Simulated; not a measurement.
**Zn started in the widest void in chalcopyrite ZnSnP2, 65 atoms, charge +2**

All numbers come from an electronic-structure code (PAW, plane waves, no spin–orbit coupling) at the single k point (¼, ¼, ¼) without its symmetry partners. The atoms were relaxed with PBEsol in a fixed cell; other functionals are single points on those atoms unless said otherwise. The valence top and gap of the host come from its small cell on a dense mesh, with the band extrema sought between the mesh points, lined up by the mean potential, PBEsol gap 0.80 eV, HSE06 gap 1.72 eV. The charge correction uses an assumed dielectric constant of 10.

Relaxed structure:

```
Zn Sn P
1.0
    11.24383   -0.00024   -0.00005
    -0.00024   11.24383   -0.00005
    -0.00005   -0.00005   11.28096
Zn Sn P
17 16 32
Direct
  0.99955 0.99972 0.99992
  0.00071 0.49988 0.99631
  0.49997 0.00036 0.00074
  0.50003 0.50021 0.00053
  0.00144 0.24746 0.25000
  0.99853 0.75019 0.25104
  0.49936 0.25062 0.24673
  0.50069 0.74763 0.24754
  0.24664 0.99930 0.74864
  0.24654 0.50272 0.75019
  0.75356 0.99905 0.74950
  0.75416 0.49604 0.75046
  0.24536 0.24714 0.49870
  0.24849 0.74954 0.49748
  0.75124 0.24894 0.49759
  0.75333 0.75255 0.49951
  0.49963 0.49994 0.75255
  0.00070 0.99975 0.50033
  0.00044 0.49997 0.50040
  0.50029 0.00009 0.49703
  0.50143 0.49967 0.48565
  0.25033 0.00259 0.25213
  0.24883 0.49925 0.24817
  0.75072 0.99782 0.25268
  0.75277 0.50112 0.24873
  0.25054 0.24944 0.00016
  0.24484 0.75669 0.00953
  0.75740 0.24526 0.00903
  0.75227 0.75072 0.00120
  0.99993 0.25244 0.75064
  0.00171 0.74794 0.75092
  0.50457 0.23367 0.75028
  0.49707 0.76759 0.75157
  0.11328 0.12375 0.12355
  0.10941 0.62325 0.12523
  0.61301 0.12258 0.12663
  0.61440 0.62367 0.12237
  0.13537 0.12604 0.62694
  0.13806 0.62534 0.62346
  0.64210 0.11986 0.62081
  0.62817 0.62450 0.62904
  0.38682 0.37595 0.12305
  0.38900 0.87748 0.12825
  0.89203 0.37701 0.12650
  0.88796 0.87578 0.12615
  0.37678 0.14059 0.37565
  0.37251 0.63820 0.37134
  0.87625 0.13591 0.37503
  0.87496 0.63679 0.37690
  0.12448 0.36289 0.37440
  0.12429 0.86327 0.37354
  0.62802 0.36000 0.36926
  0.62321 0.85907 0.37473
  0.37127 0.10784 0.87532
  0.37217 0.62311 0.87552
  0.87578 0.11331 0.87412
  0.87340 0.61233 0.87405
  0.37166 0.37390 0.62578
  0.35831 0.87850 0.61937
  0.86222 0.37349 0.62226
  0.86499 0.87296 0.62613
  0.12769 0.38705 0.87485
  0.12433 0.88679 0.87549
  0.62731 0.37738 0.87643
  0.62980 0.89166 0.87858
```

Chemical potentials μ are those of reference phases of the elements at zero temperature by the same functional (the usual solids, diamond for C, grey Sn, and the molecules H2, N2, O2, F2, Cl2, Br2 and S8).

```
functional  E(defect) − E(host) − Σ nμ + q·E_VBM (eV)  monopole (eV)  alignment (eV)  formation energy at E_F = VBM (eV)  moment (μB)              wall time, shared host
    PBEsol                                       0.37           0.73            0.08                                1.18  0 (no spin)  5.7 s on NVIDIA GB200 (relaxation)
```

Estimate the formation energy and moment that HSE06 gives on these atoms.

0.60 eV at E_F = VBM (-0.23 eV before the monopole term 0.73 eV and the alignment 0.10 eV), moment 0 (no spin).

HSE06 one-electron levels near the gap (the ten most localised at most), from the host's valence top, not corrected for the charge's images:

| level (eV) | spin | filling | atoms sharing it | element of the atom with most weight |
| --- | --- | --- | --- | --- |
| -0.19 | both | 2.00 | 49.6 | spread |
| -0.16 | both | 2.00 | 51.3 | spread |
| 1.56 | both | 0.00 | 19.5 | spread |

All elements are taken at their own reference at once; growth conditions shift these energies, within the limits that competing phases set.

One k point and a cell of this size can leave errors of several tenths of an eV in such numbers.
